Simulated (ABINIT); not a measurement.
# ZrS2 (P-6m2) in ABINIT: reference runs

Aim: a first look at ZrS2 with PBE, on the cell as given.

Everything below comes from runs of ABINIT 10.8.3 (patched build). Logs are shortened: lines on timing, memory, paths and dates and some standing lists are left out, and cuts for length are marked. The log counts tension as positive stress, the text compression.

## (1) The crystal as given

The structure is hexagonal, space group P-6m2 (No. 187). The conventional cell has a = 4.275 Å, b = 4.275 Å, c = 3.609 Å, α = 90.00°, β = 90.00°, γ = 120.00°. Zr (site symmetry -6m2) is surrounded by 3 S at 2.47 Å. S (site symmetry -6m2) is surrounded by 3 Zr at 2.47 Å. S (site symmetry -6m2) has 6 S at 3.06 Å and 6 Zr at 3.06 Å as nearest neighbours.

The cell was built by a generator and needn't be a form met in nature.

## (2) Single point, PBE

Input file run.abi:

```
pp_dirpath "./"
pseudos "Zr.GGA_PBE-JTH.xml, S.GGA_PBE-JTH.xml"

structure "poscar:POSCAR"
natom 3

ecut 544.227725 eV
pawecutdg 40.0
pawxcdev 0

kptopt 1
ngkpt 7 7 7
nshiftk 1
shiftk 0.0 0.0 0.0

ixc 11

nband 16
occopt 3
tsmear 0.05 eV

nstep 100
tolvrs 1.0e-9

iomode 3
prtwf 0
prtden 0
prteig 0
prtebands 0
enunit 2
```

Input file POSCAR:

```
ZrS2
1.0
    4.2754000000      0.0000000000      0.0000000000
   -2.1377000000      3.7026100000      0.0000000000
    0.0000000000      0.0000000000      3.6090000000
Zr S
1 2
Direct
    0.6666700000      0.3333300000      0.5000000000  Zr
    0.0000000000      0.0000000000      0.5000000000  S
    0.3333300000      0.6666700000      0.0000000000  S
```

Potentials or basis: JTH PAW PBE v2.0.

The run is started by

```sh
abinit run.abi > log 2>&1
```

run.abo:

```text
.Version 10.8.3 of ABINIT
 Symmetries : space group Am m 2 (# 38); Bravais oC (1-face-center ortho.)
================================================================================
 Values of the parameters that define the memory need of the present run
     intxc =       0    ionmov =       0      iscf =      17    lmnmax =      18
     lnmax =       6     mgfft =      36  mpssoang =       3    mqgrid =    3001
     natom =       3  nloc_mem =       2    nspden =       1   nspinor =       1
    nsppol =       1      nsym =       4    n1xccc =       1    ntypat =       2
    occopt =       3   xclevel =       2
       mpw =        1659          nfft =       38880          nkpt =          64
 PAW method is used; the additional fine FFT grid is defined by:
   mgfftf=        48    nfftf =     92160
================================================================================
================================================================================

--------------------------------------------------------------------------------
------------- Echo of variables that govern the present computation ------------
--------------------------------------------------------------------------------
 -outvars: echo values of preprocessed input variables --------
            acell      8.0793391608E+00  8.0793391608E+00  6.8200215884E+00 Bohr
              amu      9.12240000E+01  3.20660000E+01
             ecut      2.00000000E+01 Hartree
           enunit           2
                       outvar_i_n : Printing only first  50 k-points.
              ixc          11
                       outvar_i_n : Printing only first  50 k-points.
         kptrlatt        7    0    0      0    7    0      0    0    7
          kptrlen      4.77401511E+01
            natom           3
            nband          16
            ngfft          36      36      30
          ngfftdg          48      48      40
             nkpt          64
            nstep         100
             nsym           4
           ntypat           2
                       prtocc : prtvol=0, do not print more k-points.
           occopt           3
        pawecutdg      4.00000000E+01 Hartree
         pawxcdev           0
           prtden           0
        prtebands           0
           prteig           0
            prtwf           0
            rprim      1.0000000000E+00  8.7512089098E-07  0.0000000000E+00
                      -5.0000025263E-01  8.6602525793E-01  0.0000000000E+00
                       0.0000000000E+00  0.0000000000E+00  1.0000000000E+00
          spgroup          38
           tolvrs      1.00000000E-09
           tsmear      1.83746611E-03 Hartree
            typat      1  2  2
           useylm           1
                       outvars : Printing only first  50 k-points.
           xangst      2.1377220971E+00  1.2341922385E+00  1.8045000000E+00
                       0.0000000000E+00  0.0000000000E+00  1.8045000000E+00
                      -2.2097065208E-05  2.4684177615E+00  0.0000000000E+00
            xcart      4.0397092968E+00  2.3322853175E+00  3.4100107942E+00
                       0.0000000000E+00  0.0000000000E+00  3.4100107942E+00
                      -4.1757401430E-05  4.6646335336E+00  0.0000000000E+00
             xred      6.6667000000E-01  3.3333000000E-01  5.0000000000E-01
                       0.0000000000E+00  0.0000000000E+00  5.0000000000E-01
                       3.3333000000E-01  6.6667000000E-01  0.0000000000E+00
            znucl       40.00000   16.00000

================================================================================

 chkinp: Checking input parameters for consistency.

================================================================================
== DATASET  1 ==================================================================

--- !DatasetInfo
iteration_state: {dtset: 1, }
dimensions: {natom: 3, nkpt: 64, mband: 16, nsppol: 1, nspinor: 1, nspden: 1, mpw: 1659, }
cutoff_energies: {ecut:  20.0, pawecutdg:  40.0, }
electrons: {nelect:   2.40000000E+01, charge:   0.00000000E+00, occopt:   3.00000000E+00, tsmear:   1.83746611E-03, }
meta: {optdriver: 0, ionmov: 0, optcell: 0, iscf: 17, paral_kgb: 0, }
...

 Exchange-correlation functional for the present dataset will be:
  GGA: Perdew-Burke-Ernzerhof functional - ixc=11
  J.P.Perdew, K.Burke, M.Ernzerhof, PRL 77, 3865 (1996)

 Real(R)+Recip(G) space primitive vectors, cartesian coordinates (Bohr,Bohr^-1):
 R(1)=  8.0793392  0.0000071  0.0000000  G(1)=  0.1237724  0.0714601  0.0000000
 R(2)= -4.0396716  6.9969118  0.0000000  G(2)= -0.0000001  0.1429201  0.0000000
 R(3)=  0.0000000  0.0000000  6.8200216  G(3)=  0.0000000  0.0000000  0.1466271
 Unit cell volume ucvol=  3.8553890E+02 bohr^3
[... 78 lines left out ...]
- [  0.00000000E+00,   0.00000000E+00,  -4.36948492E-06, ]
pressure_GPa:  -1.9809E-01
xred      :
- [  6.6667E-01,   3.3333E-01,   5.0000E-01, Zr]
- [  0.0000E+00,   0.0000E+00,   5.0000E-01,  S]
- [  3.3333E-01,   6.6667E-01,   0.0000E+00,  S]
cartesian_forces: # hartree/bohr
- [ -4.48710417E-06,   2.59062731E-06,  -0.00000000E+00, ]
- [  2.70387904E-06,  -1.56108319E-06,  -0.00000000E+00, ]
- [  1.78322512E-06,  -1.02954412E-06,  -0.00000000E+00, ]
force_length_stats: {min:   2.05909032E-06, max:   5.18125985E-06, mean:   3.45417324E-06, }
...

 Integrated electronic density in atomic spheres:
 ------------------------------------------------
 Atom  Sphere_radius  Integrated_density
    1        2.22030          8.93642531
    2        1.90380          3.64009020
    3        1.90380          3.46564319

================================================================================

 ----iterations are completed or convergence reached----

 Mean square residual over all n,k,spin=   11.962E-07; max=  21.274E-05
 reduced coordinates (array xred) for    3 atoms
       0.666670000000      0.333330000000      0.500000000000
       0.000000000000      0.000000000000      0.500000000000
       0.333330000000      0.666670000000      0.000000000000
 rms dE/dt=  2.1103E-05; max dE/dt=  3.4960E-05; dE/dt below (all hartree)
    1       0.000034959982     -0.000034959982      0.000000000000
    2      -0.000023138381      0.000023138381      0.000000000000
    3      -0.000015700110      0.000015700110      0.000000000000

 cartesian coordinates (angstrom) at end:
    1      2.13772209706521     1.23419223848953     1.80450000000000
    2      0.00000000000000     0.00000000000000     1.80450000000000
    3     -0.00002209706521     2.46841776151047     0.00000000000000

 cartesian forces (hartree/bohr) at end:
    1     -0.00000448710417     0.00000259062731    -0.00000000000000
    2      0.00000270387904    -0.00000156108319    -0.00000000000000
    3      0.00000178322512    -0.00000102954412    -0.00000000000000
 frms,max,avg= 2.1300300E-06 4.4871042E-06   1.600E-07 -9.239E-08  0.000E+00 h/b

 cartesian forces (eV/Angstrom) at end:
    1     -0.00023073617347     0.00013321541238    -0.00000000000000
    2      0.00013903905073    -0.00008027412521    -0.00000000000000
    3      0.00009169712274    -0.00005294128717    -0.00000000000000
 frms,max,avg= 1.0953055E-04 2.3073617E-04   8.228E-06 -4.751E-06  0.000E+00 e/A
 length scales=  8.079339160806  8.079339160806  6.820021588401 bohr
              =  4.275402160154  4.275402160154  3.609000000000 angstroms
 Fermi (or HOMO) energy (hartree) =   0.33104   Average Vxc (hartree)=  -0.40051
 Eigenvalues (hartree) for nkpt=  64  k points:
 kpt#   1, nband= 16, wtk=  0.00292, kpt=  0.0000  0.0000  0.0000 (reduced coord)
  -1.49547   -0.68668   -0.68668   -0.68532   -0.20117   -0.07203    0.13731    0.13731
   0.22363    0.28759    0.28759    0.29433    0.36191    0.39226    0.39226    0.49598
      occupation numbers for kpt#   1
   2.00000    2.00000    2.00000    2.00000    2.00000    2.00000    2.00000    2.00000
   2.00000    2.00000    2.00000    2.00000    0.00000    0.00000    0.00000    0.00000
 prteigrs : prtvol=0 or 1, do not print more k-points.

 Fermi (or HOMO) energy (eV) =   9.00801   Average Vxc (eV)= -10.89832
 Eigenvalues (   eV  ) for nkpt=  64  k points:
 kpt#   1, nband= 16, wtk=  0.00292, kpt=  0.0000  0.0000  0.0000 (reduced coord)
 -40.69368  -18.68555  -18.68555  -18.64838   -5.47413   -1.95990    3.73629    3.73633
   6.08531    7.82566    7.82584    8.00918    9.84798   10.67403   10.67405   13.49626
 prteigrs : prtvol=0 or 1, do not print more k-points.

--- !EnergyTerms
iteration_state     : {dtset: 1, }
comment             : Components of total free energy in Hartree
kinetic             :  2.09977158055393E+01
hartree             :  1.05597327568700E+01
xc                  : -1.41707458969679E+01
Ewald energy        : -5.73096202193082E+01
psp_core            :  1.37381120000346E+00
local_psp           : -4.48574700238794E+01
PAW spherical_terms :  1.51371698919845E+01
internal            : -6.82694064857582E+01
'-kT*entropy'       : -1.46923133591398E-04
total_energy        : -6.82695534088918E+01
total_energy_eV     : -1.85770918664998E+03
...

--- !EnergyTermsDC
iteration_state     : {dtset: 1, }
comment             : '"Double-counting" decomposition of free energy'
band_energy         : -5.04863112481758E+00
Ewald energy        : -5.73096202193082E+01
psp_core            :  1.37381120000346E+00
xc_dc               : -9.45302107018695E+00
PAW spherical_terms :  2.16805727738158E+00
internal            : -6.82694039369277E+01
'-kT*entropy'       : -1.46923133591398E-04
total_energy_dc     : -6.82695508600613E+01
total_energy_dc_eV  : -1.85770911729277E+03
...

--- !EnergyTermsWithPAWCore
iteration_state     : {dtset: 1, }
comment             : 'Components of total free energy, including PAW core contributions'
Total energy        : -4.39730347584364E+03
Total energy DC     : -4.39730347329480E+03
Total energy (eV)   : -1.19656723321976E+05
Total energy DC (eV): -1.19656723252619E+05
...

 Cartesian components of stress tensor (hartree/bohr^3)
  sigma(1 1)=  1.22594300E-05  sigma(3 2)=  0.00000000E+00
  sigma(2 2)=  1.23093686E-05  sigma(3 1)=  0.00000000E+00
  sigma(3 3)= -4.36948492E-06  sigma(2 1)=  4.32479627E-08

-Cartesian components of stress tensor (GPa)         [Pressure= -1.9809E-01 GPa]
- sigma(1 1)=  3.60684884E-01  sigma(3 2)=  0.00000000E+00
- sigma(2 2)=  3.62154128E-01  sigma(3 1)=  0.00000000E+00
- sigma(3 3)= -1.28554685E-01  sigma(2 1)=  1.27239899E-03

== END DATASET(S) ==============================================================
================================================================================

 -outvars: echo values of variables after computation  --------
            acell      8.0793391608E+00  8.0793391608E+00  6.8200215884E+00 Bohr
           etotal     -6.8269550860E+01
            fcart     -4.4871041683E-06  2.5906273090E-06 -0.0000000000E+00
                       2.7038790438E-06 -1.5610831905E-06 -0.0000000000E+00
                       1.7832251245E-06 -1.0295441185E-06 -0.0000000000E+00
            rprim      1.0000000000E+00  8.7512089098E-07  0.0000000000E+00
                      -5.0000025263E-01  8.6602525793E-01  0.0000000000E+00
                       0.0000000000E+00  0.0000000000E+00  1.0000000000E+00
           strten      1.2259430031E-05  1.2309368612E-05 -4.3694849248E-06
                       0.0000000000E+00  0.0000000000E+00  4.3247962742E-08
           xangst      2.1377220971E+00  1.2341922385E+00  1.8045000000E+00
                       0.0000000000E+00  0.0000000000E+00  1.8045000000E+00
                      -2.2097065208E-05  2.4684177615E+00  0.0000000000E+00
             xred      6.6667000000E-01  3.3333000000E-01  5.0000000000E-01
                       0.0000000000E+00  0.0000000000E+00  5.0000000000E-01
                       3.3333000000E-01  6.6667000000E-01  0.0000000000E+00
 Calculation completed.
```

Wall time 66 s (1 thread of Arm Neoverse V1, shared host); peak memory 0.16 GiB.

What came out:

| Quantity | Value |
| --- | --- |
| Free energy | -1857.7091 eV |
| Pressure | -0.2 GPa |
| Band gap on the k mesh | 0.22 eV, indirect (least direct gap 0.23 eV) |
| Valence electrons inside the program's atomic spheres | Zr 8.94; S 3.64, 3.47 |

Levels at points of the mesh, in eV from the valence-band top:
```tsv
k point	band 10	band 11	band 12	band 13	band 14	band 15
(0.00, 0.00, 0.00)	-1.07	-1.07	-0.89	0.95	1.78	1.78
```

Caveat: an odd mesh through Γ misses points on the zone boundary, where band edges often lie.
